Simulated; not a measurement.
## Ti started on a Sn site and a Te vacancy, 7.03 Å apart on the ideal sites in rocksalt SnTe, 63 atoms, charge 0

All numbers come from an electronic-structure code (PAW, plane waves, no spin–orbit coupling) at the single k point (¼, ¼, ¼) without its symmetry partners. The atoms were relaxed with PBEsol in a fixed cell; other functionals are single points on those atoms unless said otherwise. The valence top and gap of the host come from the perfect supercell at Γ, which can miss a band edge that doesn't fold there, PBEsol gap 0.17 eV, r²SCAN gap 0.02 eV.

Relaxed structure:

```cif
data_structure
_symmetry_space_group_name_H-M 'P 1'
_symmetry_Int_Tables_number 1
_cell_length_a 12.5690
_cell_length_b 12.5690
_cell_length_c 12.5690
_cell_angle_alpha 90.000
_cell_angle_beta 90.000
_cell_angle_gamma 90.000
_cell_volume 1985.65
loop_
_atom_site_label
_atom_site_type_symbol
_atom_site_fract_x
_atom_site_fract_y
_atom_site_fract_z
_atom_site_occupancy
Te1 Te 0.24570 0.99605 0.00082 1
Te2 Te 0.24690 0.49611 0.99649 1
Te3 Te 0.26792 0.49725 0.49762 1
Te4 Te 0.74399 0.99813 0.99806 1
Te5 Te 0.71049 0.99726 0.49882 1
Te6 Te 0.74375 0.49780 0.99651 1
Te7 Te 0.72121 0.49695 0.49714 1
Te8 Te 0.99475 0.24726 0.99553 1
Te9 Te 0.99493 0.24699 0.49737 1
Te10 Te 0.99588 0.74676 0.99661 1
Te11 Te 0.99627 0.74794 0.49772 1
Te12 Te 0.49459 0.24810 0.99732 1
Te13 Te 0.49330 0.26792 0.49836 1
Te14 Te 0.49557 0.74494 0.99728 1
Te15 Te 0.49407 0.72033 0.49846 1
Te16 Te 0.99827 0.99894 0.25020 1
Te17 Te 0.00082 0.99769 0.74266 1
Te18 Te 0.99566 0.49886 0.24721 1
Te19 Te 0.99676 0.49635 0.74446 1
Te20 Te 0.49546 0.99743 0.24869 1
Te21 Te 0.49731 0.99706 0.74474 1
Te22 Te 0.49659 0.49849 0.26671 1
Te23 Te 0.49667 0.49692 0.72220 1
Te24 Te 0.24579 0.24718 0.24490 1
Te25 Te 0.24701 0.24706 0.74617 1
Te26 Te 0.24700 0.74610 0.24564 1
Te27 Te 0.24686 0.74519 0.74614 1
Te28 Te 0.74404 0.24881 0.24745 1
Te29 Te 0.74530 0.24753 0.74724 1
Te30 Te 0.74551 0.74724 0.24755 1
Te31 Te 0.74529 0.74677 0.74759 1
Sn1 Sn 0.99960 0.00165 0.99910 1
Sn2 Sn 0.20973 0.99718 0.50410 1
Sn3 Sn 0.00122 0.50230 0.99970 1
Sn4 Sn 0.99916 0.49859 0.49880 1
Sn5 Sn 0.49772 0.00215 0.00340 1
Sn6 Sn 0.46796 0.00231 0.50428 1
Sn7 Sn 0.49998 0.50191 0.00141 1
Sn8 Sn 0.24731 0.24958 0.00055 1
Sn9 Sn 0.24405 0.23869 0.50060 1
Sn10 Sn 0.24956 0.75415 0.00325 1
Sn11 Sn 0.24911 0.76038 0.50378 1
Sn12 Sn 0.75255 0.25198 0.00382 1
Sn13 Sn 0.74915 0.25055 0.50349 1
Sn14 Sn 0.75355 0.75635 0.00491 1
Sn15 Sn 0.75073 0.75640 0.50456 1
Sn16 Sn 0.24389 0.00396 0.26721 1
Sn17 Sn 0.25116 0.00115 0.75038 1
Sn18 Sn 0.24875 0.50362 0.25297 1
Sn19 Sn 0.25174 0.50094 0.74863 1
Sn20 Sn 0.75116 0.00369 0.25944 1
Sn21 Sn 0.75796 0.00330 0.75243 1
Sn22 Sn 0.75099 0.50377 0.25418 1
Sn23 Sn 0.75336 0.50302 0.75161 1
Sn24 Sn 0.00038 0.24978 0.25540 1
Sn25 Sn 0.00211 0.24864 0.74876 1
Sn26 Sn 0.00265 0.75672 0.25638 1
Sn27 Sn 0.00345 0.75726 0.74943 1
Sn28 Sn 0.49936 0.25143 0.25339 1
Sn29 Sn 0.50125 0.25325 0.75201 1
Sn30 Sn 0.50128 0.75280 0.25605 1
Sn31 Sn 0.50221 0.75380 0.75277 1
Ti1 Ti 0.49286 0.49587 0.49567 1
```

Chemical potentials μ are those of reference phases of the elements at zero temperature by the same functional (the usual solids, diamond for C, grey Sn, and the molecules H2, N2, O2, F2, Cl2, Br2 and S8).

| functional | E(defect) − E(host) − Σ nμ + q·E_VBM (eV) | monopole (eV) | alignment (eV) | formation energy at E_F = VBM (eV) | moment (μB) | wall time, shared host |
| --- | --- | --- | --- | --- | --- | --- |
| PBEsol | 1.24 | 0.00 | 0.00 | 1.24 | 0 (no spin) | 42 s on NVIDIA H100 (relaxation) |

**Question.** Estimate the formation energy and moment that r²SCAN gives on these atoms.

**Answer.** 0.53 eV at E_F = VBM, moment 0 (no spin).

r²SCAN one-electron levels near the gap (the ten most localised at most), from the host's valence top:

| level (eV) | spin | filling | atoms sharing it | element of the atom with most weight |
| --- | --- | --- | --- | --- |
| -0.09 | both | 0.00 | 2.8 | Ti |
| -0.02 | both | 0.00 | 2.9 | Ti |
| 0.03 | both | 0.00 | 3.1 | Ti |
| 0.31 | both | 0.00 | 11.9 | Ti |

The runs had no spin polarisation though PBEsol leaves holes or close levels at the Fermi level; a state of higher spin may be lower.

All elements are taken at their own reference at once; growth conditions shift these energies, within the limits that competing phases set.

One k point and a cell of this size can leave errors of several tenths of an eV in such numbers.
